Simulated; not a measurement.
**Pt3S: before and after**

Theory: DFT PBE, scalar-relativistic, plane waves, PAW. All cells share a 420 eV cutoff and Γ-centred k meshes spaced at most 0.3 Å⁻¹ (0.19 for metals, 2π included).

The start was the Cu3Au (L1_2) type (Pm-3m, No. 221), relaxed within its symmetry. A cell of 8 atoms (2 times the primitive one) was then disturbed at random, relaxed without symmetry and relaxed once more on a fine mesh. The k mesh leaves about 4 meV/atom of noise in metals. Spin–orbit coupling is left out.

Before:

Space group Pm-3m (No. 221). a = 3.977 Å, b = 3.977 Å, c = 3.977 Å, α = 90.00°, β = 90.00°, γ = 90.00°
```
atom site symmetry x y z
  Pt    3c    4/mm.m  0.0000  0.5000  0.5000
   S    1a m-3m  0.0000  0.0000  0.0000
```

After:

Space group Pm (No. 6). a = 3.870 Å, b = 3.755 Å, c = 10.113 Å, α = 90.00°, β = 98.57°, γ = 90.00°
| atom | site | symmetry | x | y | z |
| --- | --- | --- | --- | --- | --- |
| Pt | 1a | m | 0.7576 | 0.0000 | 0.0700 |
| Pt | 1a | m | 0.9049 | 0.0000 | 0.4512 |
| Pt | 1b | m | 0.1863 | 0.5000 | 0.7832 |
| Pt | 1b | m | 0.8399 | 0.5000 | 0.2585 |
| Pt | 1a | m | 0.4787 | 0.0000 | 0.6480 |
| Pt | 1a | m | 0.3364 | 0.0000 | 0.2640 |
| S | 1b | m | 0.7837 | 0.5000 | 0.5931 |
| S | 1b | m | 0.7124 | 0.5000 | 0.9320 |

Question: Is this a distortion of the same structure or a reconstruction, and what lowers the energy?

Answer: A reconstruction, from Pm-3m (No. 221) to Pm (No. 6). Each Pt has on average 5.3 Pt contacts in place of 8, shorter on average (2.81 → 2.70 Å); Pt–S bonds form, at 2.29 Å where the closest pair was 2.81 Å apart.

Question: What does it gain?

Answer: 506 meV/atom, with the volume going from 15.73 to 18.16 Å³/atom. Against the elements the energy goes from 0.52 to 0.01 eV/atom, so the compound stays hypothetical.

Cost: 4 runs of about 20 core-minutes in all, on Intel Xeon 6975P-C (Granite Rapids) (shared hosts).